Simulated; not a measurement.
Computed with DFT PBE, scalar-relativistic, plane waves, PAW. Cutoff 420 eV, Γ-centred meshes of about 0.25 Å⁻¹ or finer for metals and 0.3 Å⁻¹ for insulators (2π included), Gaussian smearing. No spin polarisation.

Temperature and zero-point effects are left out.

Compare these two cells of Al3Bi2O, each relaxed at this level.

A. Space group P-3m1 (No. 164), trigonal, a = 4.340 Å, c = 9.699 Å. Al on a site of symmetry 3m has 1 O at 1.70 Å, 3 Bi at 2.85 Å and 1 Al at 3.15 Å; Al on a site of symmetry -3m has 6 Bi at 3.09 Å and 2 Al at 3.15 Å; Bi is surrounded by 3 Al at 2.85 Å and 3 Al at 3.09 Å; O is surrounded by 2 Al at 1.70 Å.

B. Space group Amm2 (No. 38), orthorhombic, a = 10.277 Å, b = 3.245 Å, c = 8.591 Å. Around Al on a site of symmetry m lie 1 O at 2.02 Å, 1 Al at 2.59 Å and 3 Bi at 2.92–3.07 Å; Al on a site of symmetry mm2 has 2 O at 1.89 Å, 2 Al at 2.59 Å, 6 Al at 3.18–3.25 Å, 2 Bi at 3.31 Å and 1 O at 3.32 Å; around Bi lie 3 Al at 2.92–3.07 Å, 2 Bi at 3.25 Å, 1 Al at 3.31 Å, 2 O at 3.68 Å and 1 Bi at 3.74 Å; O has 2 Al at 1.89 Å, 2 Al at 2.02 Å, 2 O at 3.25 Å, 1 Al at 3.32 Å and 4 Bi at 3.68 Å.

Question: Which would you expect to be lower, and how large is the difference?

Answer: B is lower, by 23 meV/atom. A has space group P-3m1 (No. 164), 26.4 Å³/atom and no gap on its mesh; B has space group Amm2 (No. 38), 23.9 Å³/atom and no gap. Counting Al or Bi atoms around O (for each partner element, those within 1.25 times its shortest distance or 1.15 times the sum of covalent radii, where it is the nearest in units of that sum or under 1.3), A has O 2 and B has O 4. The denser one is the lower, and pressure would at first widen the difference. Both come from trial cells of a structure search.

For metals, differences of a few meV/atom aren't resolved. Spin–orbit coupling, which can matter for Bi, is left out. B has imaginary phonons (to 41i cm⁻¹ on its k mesh, which matters in a metal), so it may be a saddle point. With atoms moved at random, A came back.

Wall-clock times, where recorded: PBE cell relaxation (2 runs, 6 atoms), 1.8 to 14 min each on one thread; PBE phonon run, 10 min on 3 threads. They ran on Arm Neoverse V1. Launch command of the longest: `dft run input.yaml --threads 1 --pin off --max-ram 2560MiB --backend cpu --events-out ev --progress --plain --runs-dir out`. Each time covers all that its run computed. The hosts were shared, and the program was a development build.
